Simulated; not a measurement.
Level of theory: DFT PBE, scalar-relativistic, plane waves, PAW. All cells share a 420 eV cutoff and Γ-centred k meshes spaced at most about 0.3 Å⁻¹ (2π included). No spin polarisation.

These are static total energies at zero pressure.

Two relaxed structures of ZrTi3O8:

A.

```xyz
12
Lattice="4.9094 0.0000 0.0000 0.0000 4.9094 0.0000 0.0000 0.0000 4.9094" Properties=species:S:1:pos:R:3 pbc="T T T"
Zr    2.4547    2.4547    2.4547
Ti    0.0000    0.0000    2.4547
Ti    2.4547    0.0000    0.0000
Ti    0.0000    2.4547    0.0000
O     1.2035    1.2035    3.7059
O     3.7059    1.2035    1.2035
O     1.2035    3.7059    1.2035
O     3.7059    3.7059    3.7059
O     3.7059    3.7059    1.2035
O     1.2035    3.7059    3.7059
O     3.7059    1.2035    3.7059
O     1.2035    1.2035    1.2035
```

B.

```xyz
12
Lattice="3.4520 0.0000 0.0000 0.0000 3.4520 0.0000 0.0000 0.0000 10.6004" Properties=species:S:1:pos:R:3 pbc="T T T"
Zr    1.7260    1.7260    0.0000
Ti    0.0000    0.0000    7.9040
Ti    0.0000    0.0000    2.6964
Ti    1.7260    1.7260    5.3002
O     0.0000    1.7260    8.7588
O     0.0000    1.7260    3.5395
O     0.0000    1.7260    0.9998
O     0.0000    1.7260    6.1364
O     1.7260    0.0000    9.6005
O     1.7260    0.0000    4.4640
O     1.7260    0.0000    1.8415
O     1.7260    0.0000    7.0609
```

Task: Which form is favoured at zero pressure, and by what margin per atom?

Result: B is lower, by 127 meV/atom. A has Zr and Ti ordered on fluorite sites, space group Pm-3m (No. 221), 9.9 Å³/atom and a gap of 1.27 eV on its mesh; B has Zr and Ti ordered on fluorite sites, space group P-4m2 (No. 115), 10.5 Å³/atom and a gap of 2.42 eV. Counting O atoms around Ti and Zr (those within 1.25 times the shortest such distance or 1.15 times the sum of covalent radii; a plus sign parts nearer from farther groups), A has Zr 8, Ti 8 and B has Zr 4+4, Ti 4+4. The lower one is the more open, so pressure narrows the difference. Both come from invented guesses. Shaken at random and relaxed again, B falls into a cell with Zr and Ti ordered on anatase sites, space group C2 (No. 5), 134 meV/atom lower and the lowest form computed, so it is a saddle point or a shallow minimum.

Kohn–Sham gaps at this level usually fall short of measured ones. Cells without such a test can be saddle points. Some types were kept out of the candidates beforehand, so the set may lack a known form.
